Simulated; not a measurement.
An input:

```yaml
crystal:
  lattice:
    - [-1.4675167177, 1.4675167177, 1.4675167177]
    - [1.4675167177, -1.4675167177, 1.4675167177]
    - [1.4675167177, 1.4675167177, -1.4675167177]
  atoms:
    - { symbol: Fe, position: [0.0, 0.0, 0.0], spin: 2.303 }
hamiltonian:
  xc: rpbe
  pseudopotentials:
    kind: paw
    paw:
      Fe: "pseudopotentials/Fe.paw"
basis:
  ecutwfc: 420
  fft_grid_basis: typed
kpoints:
  mp_grid: { grid: [25, 25, 25], shift: [0, 0, 0] }
magnetization:
  spin_polarized: true
scf:
  occupations: { method: fermi_dirac, width: 0.05 }
output:
  stress: true
```

Terminal output

```
Engine: dft, x86_64-unknown-linux-gnu
Pseudopotentials: kind: paw
Pseudopotential: Fe, paw, valence charge 16, recommended cutoff 420 eV (normal) 
Functional definition: RPBE
  parameter kappa = 0.804
  parameter beta = 0.06672455060314922
  exchange = rpbe_x(kappa = kappa, mu = beta*pi^2/3)
  correlation = pbe_c(beta = beta)
Crystal: 1 atoms, lattice volume = 12.642 Å³
Basis set: ecut = 420 eV, 249 PW (Γ)
Bands: 14, of which v1, the nominal top of the filled ones, is band 8 counted from 1 (7 counted from 0)
Symmetry: 48 space group operations
Space group: Im-3m (ITA 229), of the structure as read, at distance tolerance 2.3e-5 Å
Magnetic group: BNS 229.140 (UNI 1642), of the structure as read, at distance tolerance 2.3e-5 Å
k-points: 455 of 15625
Non-local potential: Fe, projectors of the file, l = 0: 3, l = 1: 2, l = 2: 3, l = 3: 1
PAW form: soft (Blöchl's): semilocal exchange-correlation on the pseudo side does not see the compensation charge
PAW frozen core: Fe, regenerated for the run's functional, and the local potential with it (the file was generated under x = pbe(κ = 0.804, μ = 0.2195149727645171), c = pbe(β = 0.06672455060314922))
PAW one-centre angular grid: Fe, 590 points (default); XC on 64 Gauss nodes
Initial density: superposition of atomic densities (chi_scale 0.1, normalization cell)
Starting moments: Σ|m| = 2.303 μB on 1 of 1 site
Initial wavefunctions: pseudopotential atomic-orbital guess
Functional: x = rpbe, c = pbe(β = 0.06672455060314922)
SCF iter   1: F=—  HF=-4485.198870 eV  |F-HF|=—  |Δ(HF+E_count)|=         —  Δρ=8.94e-2 (↑3.02e-2 ↓8.94e-2)  dr2=1.12e0  dr2_m=1.44e-1  M=2.247 μB ∫|m|=2.302 μB  β_m=0.30  ethr=3.10e-3  ⟨swp⟩=4.6  Hψ=60395  notcnv=0
Mixer restart at iter 1: flushing history
SCF iter   2: F=—  HF=-4484.828027 eV  |F-HF|=—  |Δ(HF+E_count)|=   3.71e-1  Δρ=8.92e-2 (↑8.92e-2 ↓6.12e-2)  dr2=6.46e-2  dr2_m=6.47e-1  M=2.618 μB ∫|m|=2.713 μB  β_m=0.32  ethr=3.10e-3  ⟨swp⟩=2.8  Hψ=29298  notcnv=0  defer=897
SCF iter   3: F=—  HF=-4484.982617 eV  |F-HF|=—  |Δ(HF+E_count)|=   1.55e-1  Δρ=5.30e-2 (↑5.30e-2 ↓4.71e-2)  dr2=5.05e-3  dr2_m=2.88e-1  M=2.568 μB ∫|m|=2.677 μB  β_m=0.27  ethr=4.03e-4  ⟨swp⟩=3.0  Hψ=24707  notcnv=0  defer=914
SCF iter   4: F=—  HF=-4485.137265 eV  |F-HF|=—  |Δ(HF+E_count)|=   1.55e-1  Δρ=3.04e-2 (↑2.08e-2 ↓3.04e-2)  dr2=7.54e-3  dr2_m=7.54e-2  M=2.527 μB ∫|m|=2.656 μB  β_m=0.62  ethr=3.16e-5  ⟨swp⟩=2.4  Hψ=26468  notcnv=0  defer=937
SCF iter   5: F=—  HF=-4485.246541 eV  |F-HF|=—  |Δ(HF+E_count)|=   1.09e-1  Δρ=3.61e-3 (↑1.48e-3 ↓3.61e-3)  dr2=7.16e-4  dr2_m=6.71e-4  M=2.525 μB ∫|m|=2.698 μB  β_m=0.81  ethr=3.16e-5  ⟨swp⟩=2.6  Hψ=25782  notcnv=0  defer=963
SCF iter   6: F=—  HF=-4485.247395 eV  |F-HF|=—  |Δ(HF+E_count)|=   8.53e-4  Δρ=1.63e-3 (↑9.40e-4 ↓1.63e-3)  dr2=5.03e-4  dr2_m=5.90e-5  M=2.516 μB ∫|m|=2.688 μB  β_m=0.90  ethr=4.48e-6  ⟨swp⟩=1.0  Hψ=14769  notcnv=0  defer=963
SCF iter   7: F=—  HF=-4485.248074 eV  |F-HF|=—  |Δ(HF+E_count)|=   6.79e-4  Δρ=5.37e-4 (↑5.37e-4 ↓4.98e-4)  dr2=3.25e-7  dr2_m=3.09e-5  M=2.500 μB ∫|m|=2.674 μB  β_m=0.92  ethr=3.14e-6  ⟨swp⟩=2.1  Hψ=18004  notcnv=0  defer=963
SCF iter   8: F=—  HF=-4485.248073 eV  |F-HF|=—  |Δ(HF+E_count)|=   3.37e-7  Δρ=1.04e-4 (↑6.79e-5 ↓1.04e-4)  dr2=1.26e-7  dr2_m=8.53e-7  M=2.501 μB ∫|m|=2.675 μB  β_m=0.96  ethr=2.03e-9  ⟨swp⟩=2.0  Hψ=20915  notcnv=0  defer=963
SCF iter   9: F=—  HF=-4485.248073 eV  |F-HF|=—  |Δ(HF+E_count)|=   2.11e-8  Δρ=8.87e-6 (↑8.65e-6 ↓8.87e-6)  dr2=2.87e-8  dr2_m=2.61e-10  M=2.502 μB ∫|m|=2.676 μB  β_m=0.98  ethr=7.88e-10  ⟨swp⟩=2.0  Hψ=16406  notcnv=0  defer=963
SCF iter  10: F=-4485.248073 eV  HF=-4485.248073 eV  |F-HF|=2.62e-9  |Δ(HF+E_count)|=   2.91e-9  Δρ=2.99e-6 (↑2.87e-6 ↓2.99e-6)  dr2=3.18e-9  dr2_m=2.17e-11  M=2.502 μB ∫|m|=2.676 μB  ethr=1.79e-10  ⟨swp⟩=2.0  Hψ=37183  notcnv=0
SCF 1 converged in 10 iterations: F = -4485.248073 eV  dr2 = 3.18e-9
SCF converged after 10 iterations
Magnetization: 2.5016 μB (9.2508 up, 6.7492 down)
Absolute magnetization: 2.6759 μB (∫|ρ↑−ρ↓|, with the PAW one-centre terms)
Spin contamination: 0.0594 ħ² per cell (⟨S²⟩ above its minimum at these occupations)
Per-site moments (μB) at R_I (Å): [(2.5808174497439125, 1.048498075355409)]
Free energy (F): -4485.248073 eV
Harris-Foulkes:  -4485.248073 eV  (|F-HF|=2.62e-9)
Internal energy: -4485.238477 eV  (E = F + TS)
E sigma→0 (E₀):  -4485.243275 eV
Entropy (-TS):   -0.009596 eV (-9.596 meV/atom)
Fermi energy:    16.353331 eV
--- Per-component energies (eV) ---
  E_band       = -243.616020
  E_kinetic    = 347.147433
  E_local      = -2195.317700  (includes V_loc(G=0)·N_el)
  E_nonlocal   = 220.096259
  E_hartree    = 917.456896
  E_xc         = -116.814713
  E_vxc        = -150.082193  (∫ρ·V_xc dr)
  E_paw        = -1372.378230  (= ΣΔE_a)
  E_vpaw       = -300.377858  (= ΣTr[D̂ρ^β])
  E_aug_tail   = 0.000799  (compensation charges beyond the density's cutoff)
  E_ewald      = -2285.381103
  E_core_change = -0.048119  (= ΣΔE_core)
  E_smearing   = -0.009596  (= −TS)
  E_closure    = 0.000000  (closes the sum)
  Σ components = -4485.248073   (vs F -4485.248073, Δ=0.00e0)
--- Stress (GPa, compression-positive) ---
       -7.578699      -0.000000      -0.000000
       -0.000000      -7.578699       0.000000
       -0.000000       0.000000      -7.578699
  P = ⅓ Tr σ = -7.5787 GPa (-75.787 kbar)
```

The RPBE equation of state behind this took 17 s (wall time) on one thread (processor not recorded). The program was a development build.
